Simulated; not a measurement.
Al5Ni3Pd2 and its competing phases

All numbers below come from DFT PBE, scalar-relativistic, plane waves, PAW. All cells share a 420 eV cutoff and Γ-centred k meshes spaced at most about 0.3 Å⁻¹ (about 0.25 or finer for metals, 2π included). No spin polarisation.

The zero of energy is the elements' standard structures at the same level; no fitted shifts are applied.

These are static total energies at zero pressure. The k mesh leaves some 4 meV/atom of noise in the energy of each metallic cell.

The competitors are the elements and 17 reference phases of this chemical system (from databases or known types, among them Al21Pd8, Al2Ni3, Al2Pd, Al3Ni, Al3Ni2, Al3Ni5, Al3Pd, Al3Pd2), relaxed at the same level; other known phases may be missing.

The candidate was reached from: Ni/Pd ordered on a cell of AlNi.

```xyz
10
Lattice="2.9442 0.0000 0.0000 0.0000 2.9442 0.0000 0.0000 0.0000 15.1106" Properties=species:S:1:pos:R:3 pbc="T T T"
Al    0.0000    0.0000   11.8009
Al    0.0000    0.0000    0.0000
Al    0.0000    0.0000    3.3097
Al    0.0000    0.0000    6.1366
Al    0.0000    0.0000    8.9740
Ni    1.4721    1.4721    4.7231
Ni    1.4721    1.4721    7.5553
Ni    1.4721    1.4721   10.3875
Pd    1.4721    1.4721   13.4574
Pd    1.4721    1.4721    1.6532
```

The lowest competing mixture at this composition:

```csv
phase,space group,source,share of atoms,ΔE_f (eV/atom)
AlNi,P4/mmm (No. 123),Materials Project,0.6000,-0.653
AlPd,P2_13 (No. 198),Materials Project,0.4000,-0.901
```

Question: What are the hull's energy here, the candidate's formation energy and its margin?

Answer: The hull lies at -0.752 eV/atom, the weighted sum of the last column. The candidate has -0.726 eV/atom, which is 26 meV/atom above it. The candidate matches no cell in the subsets of the Crystallography Open Database and the Materials Project at hand. Such a margin is small enough for a metastable phase. Checks: no imaginary mode at Γ (other wave vectors untested).
